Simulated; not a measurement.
Relaxing antimony (simple cubic)

These are results of DFT, revPBE, plane waves (420 eV) with PAW, scalar-relativistic, not measurements. The PAW files were generated under PBE, with cores re-solved for the functional.

k-point mesh 10×10×10, Fermi-Dirac smearing 0.1 eV, no spin polarisation. Cell and atoms relax.

Starting structure:

```
CELL_PARAMETERS angstrom
3.08488 0.00000 0.00000
0.00000 3.08488 0.00000
0.00000 0.00000 3.08488
ATOMIC_POSITIONS crystal
Sb 0.00000 0.00000 0.00000
```

The pressure at the start is 2.1 GPa. By how much does the volume change?

From 29.36 to 30.45 Å³ per atom, 3.7 %. The final cell has a = 3.123 Å.

How much energy does the relaxation gain?

7.0 meV per atom.

The revPBE relaxation behind this took 1.7 s on 2 threads (processor not recorded). The program was a development build.
